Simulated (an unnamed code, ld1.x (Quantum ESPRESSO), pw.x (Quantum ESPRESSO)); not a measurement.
## From atom to crystal: TM potential for Nb

niobium (Nb), norm-conserving Troullier–Martins (Kleinman–Bylander form), made with ld1.x (Quantum ESPRESSO) 7.5 (PBE, scalar-relativistic). Core [Kr], reference 4d4.5 5s0.5 5p0. Waves: 5p (bound, empty): rc 3.80 bohr; 4d (bound): rc 2.20 bohr; 5s (bound): rc 3.40 bohr. Local part: the s channel. Core correction: Bessel-smoothed model core, default radius (core density twice the valence density).

Atomic tests: cutoffs needed: 35 Ry and 40 Ry (the cutoffs (Ry, on a coarse ladder) from which the occupation-weighted sum of valence levels, in a spherical-Bessel basis at the reference potential, stays within 10 and 1 mRy of its value at 400 Ry); ghost test: no extra level below or beside the all-electron valence levels (p, d, s, f tested) (spherical-Bessel basis up to 400 Ry, 20 bohr box); largest excitation error: -213 meV (all-electron minus pseudo) for 4d3 5s0 5p0, out of 7 test configurations.

Crystal test: fcc Nb in pw.x 7.5, no spin, 13³ k-points, Fermi–Dirac smearing 0.01 Ry, cutoffs 50/200 Ry. The reference is all-electron LAPW (unnamed code) with the same functional, mesh and smearing; V0 and B0 come from Birch–Murnaghan fits to the pressures at five volumes. Errors are pseudo minus all-electron; Δ is the rms difference of the E(V) curves that follow from these fits, minima aligned, over ±6 % about the mean V0. Mesh and smearing are coarse, so the numbers serve the comparison and aren't converged zero-temperature values; the lattice is a test structure that the element need not adopt.

All-electron: a0 = 4.221 Å (V0 = 18.81 Å³/atom), B0 = 163.2 GPa.

Problem. How far does the potential miss the all-electron equation of state?

Solution. mean pressure error (GPa): +3.88; a0 (Å): 4.253; a0 error (%): +0.74; B0 error (%): +0.6; Δ (meV/atom): 15.2. The largest radius (3.80 bohr) exceeds half the bond length (2.82 bohr), so the spheres overlap, which is one possible source of error among others. This is a poor potential for the solid.

| V (Å³/atom) | P all-electron (GPa) | P pseudo (GPa) |
| --- | --- | --- |
| 17.835 | 9.53 | 14.25 |
| 18.305 | 4.63 | 8.87 |
| 18.774 | 0.27 | 4.10 |
| 19.243 | -3.60 | -0.14 |
| 19.713 | -7.05 | -3.90 |

Problem. At the middle volume, how do free energy and pressure move when the wave cutoff is lowered (ecutrho kept at four times it)?

Solution.

```
cutoff (Ry)  shift of F (meV/atom)  shift of P (GPa)
         22                +1221.3            -39.35
         30                 +108.7             -6.24
         40                   +1.1             -0.04
```

The run at the middle volume (84 k-points, 8 iterations) took about 5.3 s on one core of a shared host (Neoverse-V1, 32 threads, 247 GiB, load 18).
